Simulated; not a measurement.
Ordered cells of (Al,Ga)2O3 on the corundum lattice and the end members Al₂O₃ and Ga₂O₃ in the same lattice type (8.49 and 9.64 Å³ an atom), all relaxed with r2SCAN; x is the share of Ga. Computed values alone, no measurements; non-magnetic cells, some hypothetical.

Al₃GaO₆ (R3, 10 atoms):
```cif
data_structure
_symmetry_space_group_name_H-M 'R3:H'
_symmetry_Int_Tables_number 146
_cell_length_a 4.8156
_cell_length_b 4.8156
_cell_length_c 13.1034
_cell_angle_alpha 90.000
_cell_angle_beta 90.000
_cell_angle_gamma 120.000
_cell_volume 263.16
loop_
_atom_site_label
_atom_site_type_symbol
_atom_site_symmetry_multiplicity
_atom_site_Wyckoff_symbol
_atom_site_fract_x
_atom_site_fract_y
_atom_site_fract_z
_atom_site_occupancy
Al1 Al 3 a 0.66667 0.33333 0.18649 1
Al2 Al 3 a 0.33333 0.66667 0.31487 1
Al3 Al 3 a 0.33333 0.66667 0.01581 1
Ga1 Ga 3 a 0.00000 0.00000 0.14225 1
O1 O 9 b 0.65222 0.02591 0.08317 1
O2 O 9 b 0.69079 0.68697 0.25257 1
```

AlGaO₃ (R32, 10 atoms):
```cif
data_structure
_symmetry_space_group_name_H-M 'R32:H'
_symmetry_Int_Tables_number 155
_cell_length_a 4.8758
_cell_length_b 4.8758
_cell_length_c 13.2108
_cell_angle_alpha 90.000
_cell_angle_beta 90.000
_cell_angle_gamma 120.000
_cell_volume 271.99
loop_
_atom_site_label
_atom_site_type_symbol
_atom_site_symmetry_multiplicity
_atom_site_Wyckoff_symbol
_atom_site_fract_x
_atom_site_fract_y
_atom_site_fract_z
_atom_site_occupancy
Al1 Al 6 c 0.33333 0.66667 0.06373 1
Ga1 Ga 6 c 0.66667 0.33333 0.22896 1
O1 O 9 e 0.03882 0.66667 0.16667 1
O2 O 9 d 0.68350 0.68350 0.00000 1
```

AlGaO₃ (R3c, 10 atoms):
```cif
data_structure
_symmetry_space_group_name_H-M 'R3c:H'
_symmetry_Int_Tables_number 161
_cell_length_a 4.8730
_cell_length_b 4.8730
_cell_length_c 13.1859
_cell_angle_alpha 90.000
_cell_angle_beta 90.000
_cell_angle_gamma 120.000
_cell_volume 271.16
loop_
_atom_site_label
_atom_site_type_symbol
_atom_site_symmetry_multiplicity
_atom_site_Wyckoff_symbol
_atom_site_fract_x
_atom_site_fract_y
_atom_site_fract_z
_atom_site_occupancy
Al1 Al 6 a 0.66667 0.33333 0.18389 1
Ga1 Ga 6 a 0.33333 0.66667 0.30862 1
O1 O 18 b 0.64877 0.01997 0.08583 1
```

AlGa₃O₆ (R3, 10 atoms):
```cif
data_structure
_symmetry_space_group_name_H-M 'R3:H'
_symmetry_Int_Tables_number 146
_cell_length_a 4.9286
_cell_length_b 4.9286
_cell_length_c 13.3253
_cell_angle_alpha 90.000
_cell_angle_beta 90.000
_cell_angle_gamma 120.000
_cell_volume 280.32
loop_
_atom_site_label
_atom_site_type_symbol
_atom_site_symmetry_multiplicity
_atom_site_Wyckoff_symbol
_atom_site_fract_x
_atom_site_fract_y
_atom_site_fract_z
_atom_site_occupancy
Al1 Al 3 a 0.00000 0.00000 0.14959 1
Ga1 Ga 3 a 0.33333 0.66667 0.02519 1
Ga2 Ga 3 a 0.33333 0.66667 0.31142 1
Ga3 Ga 3 a 0.66667 0.33333 0.18801 1
O1 O 9 b 0.69919 0.99605 0.24737 1
O2 O 9 b 0.35007 0.03031 0.08345 1
```

Task: How far does each cell lie from the end members in energy and in volume?

Result:
```json
{"cell": "Al3GaO6 (R3, 10 atoms)", "x": "0.250", "energy above the end members (meV/atom)": "+5", "volume against the straight line (%)": "-0.1"}
{"cell": "AlGaO3 (R32, 10 atoms)", "x": "0.500", "energy above the end members (meV/atom)": "+11", "volume against the straight line (%)": "0.0"}
{"cell": "AlGaO3 (R3c, 10 atoms)", "x": "0.500", "energy above the end members (meV/atom)": "+5", "volume against the straight line (%)": "-0.3"}
{"cell": "AlGa3O6 (R3, 10 atoms)", "x": "0.750", "energy above the end members (meV/atom)": "+5", "volume against the straight line (%)": "-0.1"}
```
The energies are static r2SCAN values for these orderings, counted from the weighted end members.

Timing: 24 timed runs behind this (inputs of 10 atoms) took 4 to 98 s of wall time each (median 19 s), on 2 threads of AMD EPYC 7R13 (Zen 3). Among them: r2SCAN single point (6 runs), 6.4 to 21 s each; r2SCAN relaxation (6 runs), 24 to 98 s each. Launch command of the longest: `dft run input.yaml --threads 2 --pin off --max-ram 29491MiB --backend cpu --events-out ev --progress --plain --runs-dir out`. This isn't a like-for-like benchmark. The hosts were shared with other jobs. The program was a development build.
